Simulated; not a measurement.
An input (plane waves, PAW) for LuBi (rocksalt structure) that has something wrong with it:

```yaml
crystal:
  lattice:
    - [0.0, 3.101446389, 3.101446389]
    - [3.101446389, 0.0, 3.101446389]
    - [3.101446389, 3.101446389, 0.0]
  atoms:
    - { symbol: Lu, position: [0.5, 0.5, 0.5] }
    - { symbol: Bi, position: [0.0, 0.0, 0.0] }
basis:
  ecutwfc: 500
  ecutrho_ratio: 4
kpoints:
  mp_grid: { grid: [10, 10, 10] }
hamiltonian:
  xc: r2scan
scf:
  max_iter: 75
output:
  forces: true
  stress: true
```

Launched as:
```sh
dft run input.yaml --threads 2 --pin off --max-ram 2662MiB --backend cpu --events-out ev --progress --plain --runs-dir out
```

Problem. What is wrong with it?

Solution. No occupation method. Against the sound input: scf.occupations: {"method": "gaussian", "width": 0.05} → null (the cap on iterations is only a precaution).

What the program printed:

```
Error: YAML parse error: `scf.occupations.method` is required: fixed only where the cell keeps a band gap throughout the run, explicit beside scf.occupations.values (under evaluate: without them), else a smearing such as fermi_dirac (scf.occupations.width is optional; its entry in the input reference gives the default)
```

The input was refused before any iteration. It ran for 0.02 s on 2 threads of Arm Neoverse V1 (shared host), peak memory 0.022 GiB. The run before the change (r²SCAN, 500 eV, 10×10×10 mesh) gave:

| run | P (GPa) | gap on the mesh (eV) | cell moment (μB) | largest force component (eV/Å) |
| --- | --- | --- | --- | --- |
| sound | 0.0 | metal | – | 0.000 |

The cell was built from a prototype; rock salt is the usual structure of such lanthanide and actinide compounds.
